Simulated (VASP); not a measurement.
# SiGe7 (P-43m) in VASP: notebook

The runs below take SiGe7 through relaxation of cell and atoms, with PBEsol.

Everything below comes from runs of VASP 6.6.1. Logs are shortened: lines on timing, memory, paths and dates and some standing lists are left out, and cuts for length are marked.

### 1 Starting point

It takes space group P-43m (No. 215, cubic). The conventional cell has a = 5.629 Å, b = 5.629 Å, c = 5.629 Å, α = 90.00°, β = 90.00°, γ = 90.00°. Ge (site symmetry 3m) has 3 Ge at 2.44 Å and 1 Si at 2.44 Å as nearest neighbours. Ge (site symmetry -42m) is surrounded by 4 Ge at 2.44 Å. Si (site symmetry -43m) is surrounded by 4 Ge at 2.44 Å.

The cell was built by a generator and needn't be a form met in nature.

### 2 Relaxation of cell and atoms, PBEsol

INCAR reads:

```
PREC = Accurate
ENCUT = 600
EDIFF = 1E-6
ISMEAR = 0
SIGMA = 0.03
LREAL = F
LASPH = T
NELM = 80
ALGO = Normal
ISIF = 3
LWAVE = F
LCHARG = F
GGA = PS
IBRION = 2
NSW = 90
EDIFFG = -0.01
KPAR = 2
```

KPOINTS reads:

```
Automatic mesh
0
Gamma
  6 6 6
```

POSCAR reads:

```
SiGe7
1.0
    5.6289825000      0.0000000000      0.0000000000
    0.0000000000     -5.6289825000      0.0000000000
    0.0000000000      0.0000000000     -5.6289825000
Ge Si
7 1
Direct
    0.7500000000      0.7500000000      0.7500000000
    0.2500000000      0.2500000000      0.7500000000
    0.2500000000      0.7500000000      0.2500000000
    0.7500000000      0.2500000000      0.2500000000
    0.5000000000      0.0000000000      0.0000000000
    0.0000000000      0.5000000000      0.0000000000
    0.0000000000      0.0000000000      0.5000000000
    0.5000000000      0.5000000000      0.5000000000
```

Potentials or basis: VASP PAW PBE potentials, release 64 (Ge_d, Si).

Run with:

```
$ cat potpaw_PBE.64/Ge_d/POTCAR potpaw_PBE.64/Si/POTCAR > POTCAR
$ mpirun -np 2 vasp_std > vasp.out
```

OUTCAR:

```text
PREC = Accurate
   ENCUT = 600
   EDIFF = 1E-6
   ISMEAR = 0
   LREAL = F
   LASPH = T
   NELM = 80
   ISIF = 3
   GGA = PS
   IBRION = 2
   NSW = 90
   EDIFFG = -0.01

 ion  position               nearest neighbor table
   1  0.750  0.750  0.750-   5 2.44   6 2.44   7 2.44   8 2.44
   2  0.250  0.250  0.750-   5 2.44   6 2.44   7 2.44   8 2.44
   3  0.250  0.750  0.250-   5 2.44   6 2.44   7 2.44   8 2.44
   4  0.750  0.250  0.250-   5 2.44   6 2.44   7 2.44   8 2.44
   5  0.500  0.000  0.000-   1 2.44   2 2.44   3 2.44   4 2.44
   6  0.000  0.500  0.000-   1 2.44   2 2.44   3 2.44   4 2.44
   7  0.000  0.000  0.500-   1 2.44   2 2.44   3 2.44   4 2.44
   8  0.500  0.500  0.500-   1 2.44   2 2.44   3 2.44   4 2.44

  LATTYP: Found a simple cubic cell.
 ALAT       =     5.6289825000

  Lattice vectors:

 A1 = (   5.6289825000,   0.0000000000,   0.0000000000)
 A2 = (   0.0000000000,  -5.6289825000,   0.0000000000)
 A3 = (   0.0000000000,   0.0000000000,  -5.6289825000)

Analysis of symmetry for initial positions (statically):
=====================================================================
 Subroutine PRICEL returns:
 Original cell was already a primitive cell.

 Routine SETGRP: Setting up the symmetry group for a
 simple cubic supercell.

 Subroutine GETGRP returns: Found 24 space group operations
 (whereof 24 operations were pure point group operations)
 out of a pool of 48 trial point group operations.

The static configuration has the point symmetry T_d .

Analysis of symmetry for dynamics (positions and initial velocities):
=====================================================================
 Subroutine PRICEL returns:
 Original cell was already a primitive cell.

 Routine SETGRP: Setting up the symmetry group for a
 simple cubic supercell.

 Subroutine GETGRP returns: Found 24 space group operations
 (whereof 24 operations were pure point group operations)
 out of a pool of 48 trial point group operations.

The dynamic configuration has the point symmetry T_d .

 Subroutine INISYM returns: Found 24 space group operations
 (whereof 24 operations are pure point group operations),
 and found     1 'primitive' translations

----------------------------------------------------------------------------------------

                                     Primitive cell

  volume of cell :     178.3568

[... 85 lines left out ...]
 SYSTEM =  unknown system
   PREC   = accura    normal or accurate (medium, high low for compatibility)
   ISTART =      0    job   : 0-new  1-cont  2-samecut
   ICHARG =      2    charge: 1-file 2-atom 10-const
   ISPIN  =      1    spin polarized calculation?
   LNONCOLLINEAR =      F non collinear calculations
   LSORBIT =      F    spin-orbit coupling
   LASPH  =      T    aspherical Exc in radial PAW
   ENCUT  =  600.0 eV  44.10 Ry    6.64 a.u.  11.24 11.24 11.24*2*pi/ulx,y,z
   NELM   =     80;   NELMIN=  2; NELMDL= -5     # of ELM steps
   EDIFF  = 0.1E-05   stopping-criterion for ELM
   LREAL  =      F    real-space projection
   EDIFFG = -.1E-01   stopping-criterion for IOM
   NSW    =     90    number of steps for IOM
   IBRION =      2    ionic relax: 0-MD 1-quasi-New 2-CG
   NFREE  =      1    steps in history (QN), initial steepest desc. (CG)
   ISIF   =      3    stress and relaxation
   ISYM   =      2    0-nonsym 1-usesym 2-fastsym
   POTIM  = 0.5000    time-step for ionic-motion
   TEBEG  =    0.0;   TEEND  =   0.0 temperature during run
   PSTRESS=    0.0 pullay stress
   NELECT =     102.0000    total number of electrons
   NUPDOWN=      -1.0000    fix difference up-down
   EMIN   =  10.00;   EMAX   =-10.00  energy-range for DOS
   EFERMI =   0.00;   METHOD = LEGACY
   ISMEAR =     0;   SIGMA  =   0.03  broadening in eV -4-tet -1-fermi 0-gaus
   EFERMI_NEDOS =   21; number of points for ismear=-14 and -15
   IALGO  =     38    algorithm
   IMIX   =      4    mixing-type and parameters
     AMIX     =   0.40;   BMIX     =  1.00
     AMIX_MAG =   1.60;   BMIX_MAG =  1.00
  volume/ion in A,a.u.               =      22.29       150.45
  Fermi-wavevector in a.u.,A,eV,Ry     =   1.358871  2.567894 25.123582  1.846531
  Thomas-Fermi vector in A             =   2.485668
   LORBIT       =      0    0 simple, 1 ext, 2 COOP (PROOUT), +10 PAW based schemes
   GGA     = PS    functional components
   LHFCALC =     F    Hartree Fock is set to
   AEXX    =    0.0000 exact exchange contribution
   IVDW    =     0    specifies the selected vdW correction
   LEPSILON=     F    determine dielectric tensor
   LRPA    =     F    only Hartree local field effects (RPA)
 conjugate gradient relaxation of ions
 non-spin polarized calculation
 Gauss-broadening in eV      SIGMA  =   0.03
  energy-cutoff  :      600.00
  volume of cell :      178.36
 maximum number of plane-waves:      6031
 NGX is ok and might be reduce to    48
   NGX = 23   NGY = 23   NGZ = 23

--------------------------------------- Ionic step        1  -------------------------------------------

 number of electron     101.9999924 magnetization

 Free energy of the ion-electron system (eV)
  ---------------------------------------------------
  ext. energy  EPLUGINS =         0.00000000
  ---------------------------------------------------
  free energy    TOTEN  =       -40.23508819 eV

  energy without entropy =      -40.23508817  energy(sigma->0) =      -40.23508818

------------------------ aborting loop because EDIFF is reached ----------------------------------------

  FORCE on cell =-STRESS in cart. coord.  units (eV):
  Direction    XX          YY          ZZ          XY          YZ          ZX
  --------------------------------------------------------------------------------------
  -------------------------------------------------------------------------------------
  Total        0.4906487      0.4906487      0.4906487     -0.0000000      0.0000000      0.0000000
  in kB        4.4074918      4.4074918      4.4074918     -0.0000000      0.0000000      0.0000000
  external PRESSURE =       4.4074918 kB  Pullay stress =       0.0000000 kB
[... 197 lines left out ...]
--------------------------------------- Ionic step        6  -------------------------------------------

 number of electron     101.9999968 magnetization

 Free energy of the ion-electron system (eV)
  ---------------------------------------------------
  ext. energy  EPLUGINS =         0.00000000
  ---------------------------------------------------
  free energy    TOTEN  =       -40.25949791 eV

  energy without entropy =      -40.25949773  energy(sigma->0) =      -40.25949782

 E-fermi :   4.9908     XC(G=0): -10.0452

 val. band max:        4.9066271418   @ k =   0.0000   0.0000   0.0000
 cond. band min:       5.0748789152   @ k =   0.5000   0.5000   0.5000
 fundamental gap:      0.1682517734
 Fermi energy:         4.9907530355

 k-point     1 :       0.0000    0.0000    0.0000
  band No.  band energies     occupation
      1     -19.8034      2.00000
      2     -19.8034      2.00000
      3     -19.8034      2.00000
      4     -19.7879      2.00000
      5     -19.7879      2.00000
      6     -19.7879      2.00000
[... 1304 lines left out ...]
  FREE ENERGIE OF THE ION-ELECTRON SYSTEM (eV)
  ---------------------------------------------------
  free  energy   TOTEN  =       -40.2594979118 eV

  energy  without entropy=      -40.2594977310  energy(sigma->0) =      -40.25949782

 reached required accuracy - stopping structural energy minimisation
```

CONTCAR:

```text
SiGe7
   1.00000000000000
     5.6390286139119707    0.0000000000000000   -0.0000000000000000
     0.0000000000000000   -5.6390286139119707    0.0000000000000000
     0.0000000000000000   -0.0000000000000000   -5.6390286139119707
  Ge              Si
     7     1
Direct
     0.7470785373958322    0.7470785373958322    0.7470785373958322
     0.2529214626041677    0.2529214626041677    0.7470785373958322
     0.2529214626041677    0.7470785373958322    0.2529214626041677
     0.7470785373958322    0.2529214626041677    0.2529214626041677
     0.5000000000000000    0.0000000000000000    0.0000000000000000
     0.0000000000000000    0.5000000000000000    0.0000000000000000
     0.0000000000000000    0.0000000000000000    0.5000000000000000
     0.5000000000000000    0.5000000000000000    0.5000000000000000

  0.00000000E+00  0.00000000E+00  0.00000000E+00
  0.00000000E+00  0.00000000E+00  0.00000000E+00
  0.00000000E+00  0.00000000E+00  0.00000000E+00
  0.00000000E+00  0.00000000E+00  0.00000000E+00
  0.00000000E+00  0.00000000E+00  0.00000000E+00
  0.00000000E+00  0.00000000E+00  0.00000000E+00
  0.00000000E+00  0.00000000E+00  0.00000000E+00
  0.00000000E+00  0.00000000E+00  0.00000000E+00
```

Wall time 8 min (2 MPI ranks of Intel Xeon Platinum 8259CL at 2.50GHz (Skylake/Cascade Lake), shared host); peak memory 0.44 GiB.

Results:

```
Free energy                            : -40.2595 eV
Relaxed volume                         : 22.41 Å³/atom
Relaxed cell                           : a = 5.639 Å, b = 5.639 Å, c = 5.639 Å, α = 90.00°, β = 90.00°, γ = 90.00°
Space group after relaxing (to 0.05 Å) : P-43m (No. 215)
Energy gained by relaxing              : 3.1 meV/atom
Ionic steps                            : 6
Pressure after relaxing                : 0.0 GPa
Band gap on the k mesh                 : 0.17 eV, indirect (least direct gap 0.34 eV)
```

Step by step:
| step | energy change (eV) | largest force (eV/Å) | pressure (GPa) | volume (Å³) |
| --- | --- | --- | --- | --- |
| 1 | 0.0000 | 0.4067 | 0.44 | 178.36 |
| 2 | -0.0214 | 0.1280 | -0.30 | 179.94 |
| 3 | -0.0224 | 0.0566 | -0.40 | 180.35 |
| 4 | -0.0243 | 0.0189 | -0.01 | 178.98 |
| 5 | -0.0244 | 0.0092 | 0.09 | 179.10 |
| 6 | -0.0244 | 0.0024 | 0.04 | 179.31 |

Final structure:
```yaml
crystal:
  lattice:
    - [5.63903, 0.00000, 0.00000]
    - [0.00000, -5.63903, 0.00000]
    - [0.00000, 0.00000, -5.63903]
  atoms:
    - { symbol: Ge, position: [0.74708, 0.74708, 0.74708] }
    - { symbol: Ge, position: [0.25292, 0.25292, 0.74708] }
    - { symbol: Ge, position: [0.25292, 0.74708, 0.25292] }
    - { symbol: Ge, position: [0.74708, 0.25292, 0.25292] }
    - { symbol: Ge, position: [0.50000, 0.00000, 0.00000] }
    - { symbol: Ge, position: [0.00000, 0.50000, 0.00000] }
    - { symbol: Ge, position: [0.00000, 0.00000, 0.50000] }
    - { symbol: Si, position: [0.50000, 0.50000, 0.50000] }
```

Caveat: the PAW data sets were made with another functional, which shifts forces and pressure a little. A hybrid or GW would open this gap; PBEsol tends to underestimate it.

[end of part 1 of 2]
